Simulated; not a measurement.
Theory: DFT PBE, scalar-relativistic, plane waves, PAW. All cells share a 420 eV cutoff and Γ-centred k meshes spaced about 0.3 Å⁻¹ or finer (0.25 for metals, 2π included). Collinear spin in cells that started with moments and kept them past the coarse steps, no spin elsewhere.

Temperature and zero-point effects are left out. All come from trial cells, and lower structures may exist.

Task: Order these relaxed structures of Yb3SeF4 by energy, lowest first, with the energy over the lowest of them.
1.

```
Yb Se F
1.0
     3.88885    0.00000    0.00000
     0.00000    3.88885    0.00000
     0.00000    0.00000    9.05879
Yb Se F
3 1 4
Direct
  0.50000 0.50000 0.68543
  0.50000 0.50000 0.31457
  0.00000 0.00000 0.00000
  0.00000 0.00000 0.50000
  0.50000 0.00000 0.84328
  0.00000 0.50000 0.84328
  0.50000 0.00000 0.15672
  0.00000 0.50000 0.15672
```

2.

```
Yb Se F
1.0
     4.01149    0.00000    0.00000
    -2.00575    3.47405    0.00000
     0.00000    0.00000   20.25796
Yb Se F
6 2 8
Direct
  0.33333 0.66667 0.34012
  0.66667 0.33333 0.65988
  0.00000 0.00000 0.50000
  0.33333 0.66667 0.15988
  0.66667 0.33333 0.84012
  0.00000 0.00000 0.00000
  0.33333 0.66667 0.75000
  0.66667 0.33333 0.25000
  0.33333 0.66667 0.46063
  0.66667 0.33333 0.53937
  0.00000 0.00000 0.38083
  0.00000 0.00000 0.61917
  0.33333 0.66667 0.03937
  0.66667 0.33333 0.96063
  0.00000 0.00000 0.88083
  0.00000 0.00000 0.11917
```

Result: 2 (0 meV/atom), 1 (27 meV/atom). Forms: 2 P6_3/mmc, moments up to 0.1 μB; 1 P4/mmm, moments up to 0.1 μB. Counting F or Se atoms around Yb (for each partner element, those within 1.25 times its shortest distance or 1.15 times the sum of covalent radii, where it is the nearest in units of that sum or under 1.3; a slash parts the counts of unlike sites): cell 2 has Yb 7/8; cell 1 has Yb 8.

In such compounds of Yb a zero gap at this level may well be an artefact, since no Hubbard U is applied. Another magnetic order may lie lower. Cells relaxed within their symmetry can be saddle points. Some candidate types were left out of the draw beforehand, so a known form may be missing.

Timing: 4 of the runs behind this (PBE cell relaxation; inputs of 8 to 16 atoms) took 1.8 to 11 min of wall time each, on 1 to 4 threads of Arm Neoverse V2. Launch command of the longest: `dft run input.yaml --threads 1 --pin off --max-ram 2560MiB --backend cpu --events-out ev --progress --plain --runs-dir out`. The hosts were shared, and the program was a development build.
